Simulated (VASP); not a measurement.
# Ge: nudged elastic band

Ge, defect, 15 atoms in the cell. PBE, nudged elastic band; PAW potentials Ge_d (PBE set).

Path: a Ge atom hops into a neighbouring Ge vacancy; Moving images: 1.

## Input

INCAR.step1:
```
PREC     = Normal         # precision mode
ENCUT    = 350            # plane-wave cutoff, eV
EDIFF    = 1E-6           # SCF threshold, eV
ISMEAR   = 1              # smearing method
SIGMA    = 0.1            # smearing width, eV
LREAL    = False          # projectors in reciprocal space
LASPH    = True           # aspherical terms in the spheres
NELM     = 100            # most SCF steps
ALGO     = Normal         # electronic algorithm
LWAVE    = False          # write WAVECAR
LCHARG   = False          # write CHGCAR
IBRION   = 2              # ionic algorithm
NSW      = 100            # ionic steps
ISIF     = 2              # what is computed and relaxed
EDIFFG   = -0.02          # ionic threshold
POTIM    = 0.5            # step
KPAR     = 8             
```

INCAR.step3, as INCAR.step1 but for:
```
- IBRION = 2
- ISIF = 2
- EDIFFG = -0.02
- POTIM = 0.5
+ IBRION = 1
+ POTIM = 0.3
+ EDIFFG = -0.05
+ SPRING = -5
+ IMAGES = 1
```

KPOINTS:
```
k-points
0
Gamma
  4 4 2
```

00/POSCAR:
```
Ge
1.0
    2.9761058500     -5.1893792200      0.0000000000
    2.9761058500      5.1893792200      0.0000000000
    0.0000000000      0.0000000000      9.4551915800
Ge
15
Direct
    0.1665152817      0.3334847183      0.6250000000
    0.1584022994      0.8302242993      0.1250000000
    0.1922709555      0.8444366846      0.6250000000
    0.6697757007      0.3415977006      0.1250000000
    0.6555633154      0.3077290445      0.6250000000
    0.6713855086      0.8286144914      0.1250000000
    0.6562611697      0.8437388303      0.6250000000
    0.3258085696      0.1741914304      0.3629078151
    0.3258085696      0.1741914304      0.8870921849
    0.3274699302      0.6556278636      0.3618317224
    0.3274699302      0.6556278636      0.8881682776
    0.8443721364      0.1725300698      0.3618317224
    0.8443721364      0.1725300698      0.8881682776
    0.8339005909      0.6660994091      0.3758339594
    0.8339005909      0.6660994091      0.8741660406
```

01/POSCAR:
```
Ge
1.0
    2.9761058500     -5.1893792200      0.0000000000
    2.9761058500      5.1893792200      0.0000000000
    0.0000000000      0.0000000000      9.4551915800
Ge
15
Direct
    0.1750401859      0.3500000812      0.6268551789
    0.1716598209      0.8405326455      0.1388823533
    0.1887809470      0.8462393475      0.6273003036
    0.6735206777      0.3487728953      0.1328491665
    0.6663725560      0.3319157930      0.6337696195
    0.6707140041      0.8406042473      0.1394046150
    0.6615064716      0.8467393973      0.6267630873
    0.3394433013      0.1816973771      0.3777840595
    0.3223219340      0.1759906850      0.8893666218
    0.2555518222      0.5111149502      0.2583329059
    0.3360637611      0.6722294015      0.8898119140
    0.8403894333      0.1816255533      0.3772616241
    0.8495976852      0.1754896737      0.8899040052
    0.8375829856      0.6734569564      0.3838179145
    0.8447310991      0.6903143109      0.8828966308
```

02/POSCAR:
```
Ge
1.0
    2.9761058500     -5.1893792200      0.0000000000
    2.9761058500      5.1893792200      0.0000000000
    0.0000000000      0.0000000000      9.4551915800
Ge
15
Direct
    0.1836337067      0.3666020168      0.6284992458
    0.1852945381      0.8480387952      0.1537583378
    0.1852945381      0.8480387952      0.6295749955
    0.6772032314      0.3561301020      0.1408335392
    0.6772032314      0.3561301020      0.6424997942
    0.6667313165      0.8496996267      0.1548340876
    0.6667313165      0.8496996267      0.6284992458
    0.3527008376      0.1920055298      0.3916666667
    0.3188316861      0.1777931489      0.8916666667
    0.1836337067      0.3666020168      0.1548340876
    0.3445889673      0.6887443660      0.8916666667
    0.8397179173      0.1936154160      0.3916666667
    0.8548437033      0.1784896301      0.8916666667
    0.8413278036      0.6806324957      0.3916666667
    0.8555401845      0.7145016472      0.8916666667
```

POSCAR.step1:
```
Ge
1.0
    2.9761058500     -5.1893792200      0.0000000000
    2.9761058500      5.1893792200      0.0000000000
    0.0000000000      0.0000000000      9.4551915800
Ge
15
Direct
    0.1667233150      0.3332766850      0.6250000000
    0.1667233150      0.8332766850      0.1250000000
    0.1667233150      0.8332766850      0.6250000000
    0.6667233150      0.3332766850      0.1250000000
    0.6667233150      0.3332766850      0.6250000000
    0.6667233150      0.8332766850      0.1250000000
    0.6667233150      0.8332766850      0.6250000000
    0.3332766850      0.1667233150      0.3750000000
    0.3332766850      0.1667233150      0.8750000000
    0.3332766850      0.6667233150      0.3750000000
    0.3332766850      0.6667233150      0.8750000000
    0.8332766850      0.1667233150      0.3750000000
    0.8332766850      0.1667233150      0.8750000000
    0.8332766850      0.6667233150      0.3750000000
    0.8332766850      0.6667233150      0.8750000000
```

POSCAR.step2:
```
Ge
1.0
    2.9761058500     -5.1893792200      0.0000000000
    2.9761058500      5.1893792200      0.0000000000
    0.0000000000      0.0000000000      9.4551915800
Ge
15
Direct
    0.1667233150      0.3332766850      0.6250000000
    0.1667233150      0.8332766850      0.1250000000
    0.1667233150      0.8332766850      0.6250000000
    0.6667233150      0.3332766850      0.1250000000
    0.6667233150      0.3332766850      0.6250000000
    0.6667233150      0.8332766850      0.1250000000
    0.6667233150      0.8332766850      0.6250000000
    0.3332766850      0.1667233150      0.3750000000
    0.3332766850      0.1667233150      0.8750000000
    0.1667233150      0.3332766850      0.1250000000
    0.3332766850      0.6667233150      0.8750000000
    0.8332766850      0.1667233150      0.3750000000
    0.8332766850      0.1667233150      0.8750000000
    0.8332766850      0.6667233150      0.3750000000
    0.8332766850      0.6667233150      0.8750000000
```

Commands (each step's output is kept before the next begins):
```
cat potpaw_PBE.64/Ge_d/POTCAR > POTCAR
cp INCAR.step1 INCAR
cp POSCAR.step1 POSCAR
mpirun -np 8 vasp_std > vasp.out
cp POSCAR.step2 POSCAR
mpirun -np 8 vasp_std > vasp.out
# 00 and 02 hold the relaxed ends, the second shifted as a whole so that the mean position stays; the images between are interpolated (pair-distance (IDPP))
cp INCAR.step3 INCAR
mpirun -np 8 vasp_std > vasp.out
```

## Result

- Barrier (eV): 0.177
- Barrier of the reverse step (eV): 0.177
- Energy of the second end over the first (eV): 0.000
- Top of the path (share of its length): 0.50
- Length of the path (Å): 2.99
- Steps of the band: 22
- Ionic steps, all stages: 82
- Electronic steps, all stages: 610

Energy along the relaxed band:

| Image | Distance along the path (Å) | Energy above the first end (eV) | Slope along the path (eV/Å) | Largest force across the path (eV/Å) |
|---|---|---|---|---|
| 0 | 0.000 | 0.000 | relaxed end |  |
| 1 | 1.496 | 0.177 | 0.000 | 0.044 |
| 2 | 2.993 | 0.000 | relaxed end |  |

The cell is Ge (16 atoms) with one Ge atom missing.

The host is close-packed Ge, which isn't the element's stable structure.

The two ends have the same energy within 0.01 eV.

Limits: the cell holds 15 atoms, so the vacancy or interstitial meets its own images and the barrier isn't that of a lone defect; the middle image stays on the straight, symmetric line between the sites; a way around it wasn't tried; a single image in the middle can't show two humps with a dip between them, and says nothing of the springs.

VASP 6.6.1 took 2708 s on 8 cores (Intel Xeon Platinum 8259CL @ 2.50GHz (Skylake/Cascade Lake)), a shared host.
